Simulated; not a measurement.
K2Te built on the antifluorite prototype, relaxed with r2SCAN: the symmetry is Fm-3m (No. 225, cubic); a = 8.182 Å in the conventional setting, 45.64 Å³ an atom. Te has 8 K at 3.54 Å; K has 4 Te at 3.54 Å. One-shot G0W0@PBE on a 4×4×4 mesh (contour deformation, no spin-orbit coupling), from a PBE gap of 2.182 eV over the mesh points (the G0W0 gap is indirect on the mesh); the number N of bands summed and the screening cutoff rise together. Calculated for a static, non-magnetic cell.

| N | cutoff (eV) | 1000/N | G0W0 gap (eV) |
| --- | --- | --- | --- |
| 239 | 80 | 4.184 | 3.487 |
| 532 | 140 | 1.880 | 3.585 |

Task: Lay a straight line in 1000/N through these rows.

Result: The slope is -0.0425 eV per unit of 1000/N and the intercept 3.665 eV.

Task: Predict the gap at N = 963 (210 eV).

Result: 3.665 + (-0.0425) × 1.038 = 3.621 eV; the run gives 3.614 eV, -0.007 eV from the line.

Task: With that run's result added, what limit do the last two rows suggest?

Result: Their slope is (3.614 − 3.585)/(1.038 − 1.880) = -0.0344, which meets 1/N = 0 at 3.65 eV, against 3.665 eV from the first line. The slope flattens, so the first line overshoots; the k mesh isn't extrapolated.

No spin-orbit coupling is included; it can move band edges with weight on the heavy atoms by tenths of an eV.

Time and hardware: 3 timed runs behind this (inputs of 3 atoms) took 45 s to 20 min of wall time each, on 2 threads of Intel Xeon Platinum 8175M (Skylake/Cascade Lake). Launch command: `dft run input.yaml --threads 2 --pin off --max-ram 3686MiB --backend cpu --events-out ev --progress --plain --runs-dir out`. The hosts were shared, so the times are rough. The program was a development build.
